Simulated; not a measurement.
**LuN (rocksalt): gap against strain (uniaxial along [111], other directions held)**

LuN built on the rocksalt prototype, relaxed with r2SCAN in a plane-wave code, then strained (uniaxial along [111], other directions held; changes of length per length, axes as in the cell below) with the atoms relaxed again within the symmetry that is left. The symmetry is Fm-3m (No. 225, cubic); conventional cell a = 4.738 Å, 13.29 Å³ an atom. Around Lu lie 6 N at 2.37 Å; around N lie 6 Lu at 2.37 Å. Calculated for a static, non-magnetic cell.

```xyz
2
Lattice="0.0000 2.3689 2.3689 2.3689 0.0000 2.3689 2.3689 2.3689 0.0000" Properties=species:S:1:pos:R:3 pbc="T T T"
Lu    0.0000    0.0000    0.0000
N     2.3689    2.3689    2.3689
```

Gaps are the least over each mesh (HSE06 6×6×6 when unstrained) and the special points, which keep their unstrained names.

| strain (%) | gap, HSE06 (eV) | edges, HSE06 |
| --- | --- | --- |
| 0.0 | 0.847 | Γ → X |
| +1.5 | 0.874 | Γ → X |
| +3.95 | 0.899 | Γ → X |
| +4.61 | 0.902 | Γ → X |

Spin-orbit coupling is left out.

The meshes of the hybrids are coarse, so their gaps aren't converged to the digits shown.

Run times: 4 timed runs behind this (HSE06 single point; inputs of 2 atoms) took 16 s to 3.1 min of wall time each, on 2 to 4 threads (processor not recorded). Launch command of the longest: `dft run input.yaml --threads 2 --pin off --max-ram 2211MiB --backend cpu --events-out ev --progress --plain --runs-dir out`. The program was a development build.
